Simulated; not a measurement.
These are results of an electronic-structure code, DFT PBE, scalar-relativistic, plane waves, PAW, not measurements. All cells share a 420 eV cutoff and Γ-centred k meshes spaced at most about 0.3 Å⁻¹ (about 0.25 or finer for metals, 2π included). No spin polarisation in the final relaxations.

These are static total energies at zero pressure. All come from trial cells, and lower structures may exist.

Question: Order these relaxed structures of CdHg2S3 by energy, lowest first, with the energy over the lowest of them.
A. Space group C2 (No. 5), monoclinic, a = 7.010 Å, b = 4.649 Å, c = 9.789 Å, β = 96.1°. Cd is surrounded by 4 S at 2.56–2.64 Å; Hg has 2 S at 2.37–2.38 Å; S on a site of symmetry 1 has 1 Hg at 2.37 Å and 2 Cd at 2.56–2.64 Å; S on a site of symmetry 2 is surrounded by 2 Hg at 2.38 Å.
B. Space group P3m1 (No. 156), trigonal, a = 4.224 Å, c = 10.327 Å. Around Cd lie 4 S at 2.57 Å; Hg on its first site is surrounded by 4 S at 2.59–2.60 Å; Hg on its second site has 4 S at 2.59 Å; S on its first site is surrounded by 3 Cd at 2.57 Å and 1 Hg at 2.60 Å; 2 more sites not described.

Answer: B (0 meV/atom), A (26 meV/atom). Forms: B Cd and Hg ordered on zinc blende sites, P3m1; A C2. Counting S atoms around Cd and Hg (those within 1.25 times the shortest such distance or 1.15 times the sum of covalent radii): B has Cd 4, Hg 4; A has Cd 4, Hg 2.

These runs have no spin–orbit coupling, which can matter for Hg. Cells relaxed within their symmetry can be saddle points. Some types were kept out of the candidates beforehand, so the set may lack a known form.

Of two of the runs behind this (PBE cell relaxation; inputs of 6 atoms), the shorter took 2.5 min of wall time and the longer 5.2 min, on one thread of AMD EPYC 7R43 (Zen 3). Launch command: `dft run input.yaml --threads 1 --pin off --max-ram 2560MiB --backend cpu --events-out ev --progress --plain --runs-dir out`. The hosts were shared, so the times are rough. The program was a development build.
